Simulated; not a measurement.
# Structures of Re3Se: which is lowest?

Plane-wave DFT with scalar-relativistic PAW potentials, cutoff 420 eV, Γ-centred meshes chosen by cell and gap, Gaussian smearing with energies taken to zero width. Every cell was relaxed (cell and atoms) in a run of its own, within the symmetry of its start. Functional: PBE.

Relaxed structures (starts from databases or built by putting these elements on another compound's sites):
A. Pm-3m, 4 atoms in the computed cell, a = 3.964 Å; sites (symmetry × multiplicity) Re 4/mm.m × 3, Se m-3m × 1; start: built
B. Fm-3m, 4 atoms in the computed cell, a = 6.257 Å; sites (symmetry × multiplicity) Re -43m × 8 + m-3m × 4, Se m-3m × 4; start: built

Problem. Rank them by energy. Could pressure change the order?

Solution.
| structure | group | E − E(lowest) (meV/atom) | V (Å³/atom) | gap on mesh (eV) |
| --- | --- | --- | --- | --- |
| B | Fm-3m | 0.0 | 15.31 | 0.00 |
| A | Pm-3m | 386 | 15.57 | 0.00 |

B is lowest, 386 meV/atom under A. The lowest is also the densest of these, so pressure wouldn't bring one of the others in at first order. Other structures may lie lower than all of these, and vibrations aren't counted.

Spin-orbit coupling is left out, which matters for the bands of heavy elements. Spin polarisation was left out, and a magnetic state may lie lower.

Cost: of two timed runs behind this (PBE cell relaxation; inputs of 4 atoms), the shorter took 44 s of wall time and the longer 54 s, on one thread of Arm Neoverse V2. Launch command: `dft run input.yaml --threads 1 --pin off --max-ram 2560MiB --backend cpu --events-out ev --progress --plain --runs-dir out`. The hosts were shared, and the program was a development build.
